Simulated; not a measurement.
input.yaml

```yaml
crystal:
  lattice:
    - [14.0, 0.0, 0.0]
    - [0.0, 14.4, 0.0]
    - [0.0, 0.0, 14.8]
  atoms:
    - { symbol: Fe, position: [0.5, 0.5, 0.5], spin: 6.0 }
  symmetry: { detect: false, time_reversal: true }
hamiltonian:
  xc: rpbe
  pseudopotentials:
    kind: paw
    paw:
      Fe: "pseudopotentials/Fe.paw"
basis:
  ecutwfc: 420
  fft_grid_basis: typed
kpoints:
  mp_grid: { grid: [1, 1, 1], shift: [0, 0, 0] }
magnetization:
  spin_polarized: true
scf:
  occupations: { method: fermi_dirac, width: 0.01 }
output:
  write_density: true
  write_potential: true
  elf: true
  volumetric_format: npy
```

Terminal output

```
Warning: where an SCF of this run starts from atoms to list the orders of its open shells, Fe (site 0, from 0) starts with 4.00 μB on its 3d shell, in the place of the 6.00 μB that the deck gives it: its open shells can hold no more by Hund's first rule. To start from spheres of the given moment, type scf.initial_density.shell_occupations: []
Engine: dft, aarch64-unknown-linux-gnu
Pseudopotentials: kind: paw
Pseudopotential: Fe, paw, valence charge 16, recommended cutoff 420 eV (normal) 
Functional definition: RPBE
  parameter kappa = 0.804
  parameter beta = 0.06672455060314922
  exchange = rpbe_x(kappa = kappa, mu = beta*pi^2/3)
  correlation = pbe_c(beta = beta)
Crystal: 1 atoms, lattice volume = 2983.680 Å³
Basis set: ecut = 420 eV, 58327 PW (Γ)
Bands: 15, of which v1, the nominal top of the filled ones, is band 8 counted from 1 (7 counted from 0)
Symmetry: 1 space group operations
k-points: 1
Non-local potential: Fe, projectors of the file, l = 0: 3, l = 1: 2, l = 2: 3, l = 3: 1
PAW form: soft (Blöchl's): semilocal exchange-correlation on the pseudo side does not see the compensation charge
PAW frozen core: Fe, regenerated for the run's functional, and the local potential with it (the file was generated under x = pbe(κ = 0.804, μ = 0.2195149727645171), c = pbe(β = 0.06672455060314922))
PAW one-centre angular grid: Fe, 590 points (default); XC on 64 Gauss nodes
Initial density: superposition of atomic densities (neutral atoms: chi_scale 0, normalization atom)
Starting moments: Σ|m| = 6 μB on 1 of 1 site
Initial wavefunctions: pseudopotential atomic-orbital guess
Functional: x = rpbe, c = pbe(β = 0.06672455060314922)
SCF iter   1: F=—  HF=-4480.436658 eV  |F-HF|=—  |Δ(HF+E_count)|=         —  Δρ=2.77e-3 (↑2.27e-3 ↓2.77e-3)  dr2=6.41e-1  dr2_m=5.17e-3  M=4.000 μB ∫|m|=4.044 μB  β_m=0.30  ethr=3.10e-3  ⟨swp⟩=10.5  Hψ=242  notcnv=0
Mixer restart at iter 1: flushing history
SCF iter   2: F=—  HF=-4480.481589 eV  |F-HF|=—  |Δ(HF+E_count)|=   4.49e-2  Δρ=1.14e-3 (↑2.82e-4 ↓1.14e-3)  dr2=2.60e-2  dr2_m=6.36e-3  M=4.000 μB ∫|m|=4.080 μB  β_m=0.27  ethr=3.10e-3  ⟨swp⟩=3.5  Hψ=78  notcnv=0
spin=Collinear: Resta preconditioning applied to the charge; magnetization (m = ρ↑ − ρ↓) channel mixes plain (no charge-response kernel on spin).
SCF iter   3: F=—  HF=-4480.984029 eV  |F-HF|=—  |Δ(HF+E_count)|=         —  Δρ=4.35e-3 (↑2.67e-4 ↓4.35e-3)  dr2=8.36e-2  dr2_m=1.30e-1  M=4.000 μB ∫|m|=4.073 μB  β_m=1.00  ethr=1.63e-4  ⟨swp⟩=3.0  Hψ=60  notcnv=0  defer=2  κ⁻¹=1.0e0(r=1)
SCF iter   4: F=—  HF=-4480.777734 eV  |F-HF|=—  |Δ(HF+E_count)|=   2.06e-1  Δρ=3.29e-3 (↑2.02e-4 ↓3.29e-3)  dr2=3.13e-1  dr2_m=6.94e-2  M=4.000 μB ∫|m|=4.046 μB  β_m=0.27  ethr=3.13e-4  ⟨swp⟩=4.0  Hψ=65  notcnv=0  defer=2
SCF iter   5: F=—  HF=-4480.830239 eV  |F-HF|=—  |Δ(HF+E_count)|=   5.25e-2  Δρ=1.44e-3 (↑9.60e-4 ↓1.44e-3)  dr2=2.02e-2  dr2_m=3.68e-2  M=4.000 μB ∫|m|=4.052 μB  β_m=0.64  ethr=3.13e-4  ⟨swp⟩=3.0  Hψ=81  notcnv=0  defer=3
...
at 1 of the mixer's solves, the last at iteration 13, it left a direction of its history that read negative out of its fit and stepped the other way along it
WARN: The output density's exchange-correlation potential varies sharply where the density is thin. Do not read a vacuum level from v_tot or v_xc, or from such a field of the output density. On a cell that repeats whose density bears no net charge and no dipole along the vacuum's axis use v_es (v_loc + v_h of the components); under efield.dipole_correction with no amplitude use v_es + v_field, which holds any external_charges[].barrier, or the levels of the report's work_function block, which leave it out; under a non-zero efield.amplitude the vacuum is tilted and has no level; on a cell that repeats and bears such a dipole with no correction it is tilted too, and efield.dipole_correction with no amplitude gives each side of its ramp a level where efield: is served; in a cell that repeats whose density bears a net charge (total_charge, or a fill off its count) it is curved and has none; of a slab under crystal.periodic whose density bears no net charge use v_es, which has a level on each side, short of where the two are joined; of another it falls or rises all the way out and has none; of a slab beside external_charges read slab_vacuum_level instead, which it has where they leave it neutral. The grid or the basis barely resolves most such structure, and the values can differ between equally converged runs; as a rule a tighter scf.convergence.dr2_threshold does not remove it. Where the density itself ripples (under the LDA too) a higher basis.ecutwfc lessens it. The files hold the spikes' plane waves up to the density's cutoff. Files: v_tot_of_output_density and the like, and their columns of v_z.tsv (output.write_potential); v_xc_of_output_density and the like, and their columns of v_comp_z.tsv (output.write_potential_components). Measured: with its Gaussian average of σ = 0.25 Å subtracted twice, the exchange-correlation potential is over 0.1 eV at 7710 of the grid points where the equally averaged density (valence and model cores) is under 1e-3 e/Å³, and 6.37 eV at the most among them, at an averaged density of 5.2e-4 e/Å³. The input density's (outcome.potential() and, of a run that writes arrays, v_tot and v_xc) is over 0.1 eV, so measured, at 7574 points of its own thin density, 6.37 eV at the most. See output.write_potential in the manual, Limitations
SCF converged after 39 iterations
Stability not told: the SCF's own minimisation came to no verdict on its close, and a probe of this close did not settle it; the lowest value that the minimisation read is 3.4e-2 (residual 2.0e-3): no lower mode is shown, and none is ruled out
Magnetization: 4.0000 μB (10.0000 up, 6.0000 down)
Absolute magnetization: 4.0719 μB (∫|ρ↑−ρ↓|, with the PAW one-centre terms)
Spin contamination: 0.0117 ħ² per cell (⟨S²⟩ above its minimum at these occupations)
Per-site moments (μB) at R_I (Å): [(4.000041278128726, 5.775)]
Free energy (F): -4480.978104 eV
Harris-Foulkes:  -4480.978104 eV  (|F-HF|=2.47e-10)
Internal energy: -4480.978101 eV  (E = F + TS)
E sigma→0 (E₀):  -4480.978103 eV
Entropy (-TS):   -0.000003 eV (-0.003 meV/atom)
Fermi energy:    -3.855407 eV
--- Per-component energies (eV) ---
  E_band       = -571.989097
  E_kinetic    = 340.695945
  E_local      = -5711.077212  (includes V_loc(G=0)·N_el)
  E_nonlocal   = 233.846402
  E_hartree    = 2511.203210
  E_xc         = -111.058392
  E_vxc        = -141.710139  (∫ρ·V_xc dr)
  E_paw        = -1381.567157  (= ΣΔE_a)
  E_vpaw       = -316.151186  (= ΣTr[D̂ρ^β])
  E_aug_tail   = 0.000867  (compensation charges beyond the density's cutoff)
  E_ewald      = -362.973644
  E_core_change = -0.048119  (= ΣΔE_core)
  E_smearing   = -0.000003  (= −TS)
  E_closure    = 0.000000  (closes the sum)
  Σ components = -4480.978104   (vs F -4480.978104, Δ=0.00e0)
--- Band table (eV) ---
  k-point 0 ↑: bands = ["-93.0523", "-59.6669", "-58.7655", "-58.7645", "-7.1552", "-7.1549", "-6.8924", "-6.7101", "-5.7057", "-4.9760", "-1.4237", "-1.0459", "-1.0447", "-0.1445", "0.5650"]
  k-point 0 ↓: bands = ["-89.2333", "-55.6251", "-55.1205", "-55.1201", "-4.0790", "-3.9674", "-3.7434", "-3.0758", "-3.0753", "-2.6082", "-0.7763", "-0.7746", "-0.5241", "-0.0975", "0.5559"]
```

Launched by

```sh
dft run input.yaml --threads 4 --pin off --max-ram 8192MiB --backend cpu --events-out ev --progress --plain --runs-dir out
```

On 4 threads of Arm Neoverse V1 (shared host) this took about 56 s of wall time and 210 s of CPU time, with 1.6 GiB at the peak.
